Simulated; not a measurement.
## Two states of MgCrF₆

```
CELL_PARAMETERS angstrom
5.02114 -0.00100 -0.00838
-2.51144 4.34044 -0.00091
-0.00664 -2.89836 4.32668
ATOMIC_POSITIONS crystal
Cr 0.98790 0.96642 0.98859
F 0.26684 0.91859 0.77021
F 0.84859 0.10000 0.73038
F 0.65064 0.51563 0.73640
F 0.74515 0.11097 0.23044
F 0.18354 0.94881 0.27516
F 0.34643 0.47358 0.22867
Mg 0.49048 0.01280 0.50914
```

Level: r2SCAN, with U_eff = 2.65 eV on Cr d (all-electron-ortho-atomic projectors); 500 eV; 5×5×4 (shifted by 0.5, 0.5, 0.5 steps) mesh; fermi-dirac occupations (width 0.1 eV); the program, fixed geometry. The cell carries a charge of +1 e on a uniform background.

State A: no moments (no spin polarisation). State B: Cr1 up (collinear spin).

Compare the two self-consistent states.

State B is lower by 124.7 meV an atom at zero smearing; in free energy at this smearing B lies -118.6 meV an atom from A.

```
state  free energy (meV/atom)  largest moment in a small sphere (μB)  net moment (μB/cell)  gap on mesh (eV)  pressure (GPa)  largest force (eV/Å)
    A                   118.6                                   0.00                  0.00             metal             n/a                  4.62
    B                     0.0                                   1.23                  1.00              0.47             n/a                  4.50
```

Origin: a strained cell with displaced atoms, so it need not be a known compound. Caveats: an odd or shifted mesh can miss the band edges, so this level's true gap may be smaller; atoms or cell far from equilibrium; charged cell with a uniform background; odd electron count without spin polarisation, so a magnetic state may lie lower; the Fermi level lies in a narrow band between gaps, which spin or distortion may split; the k mesh is coarse if the cell is a metal.

Of two timed runs behind this (inputs of 8 atoms), the shorter took 93 s of wall time and the longer 2.5 min, on one thread (processor not recorded). The program was a development build.
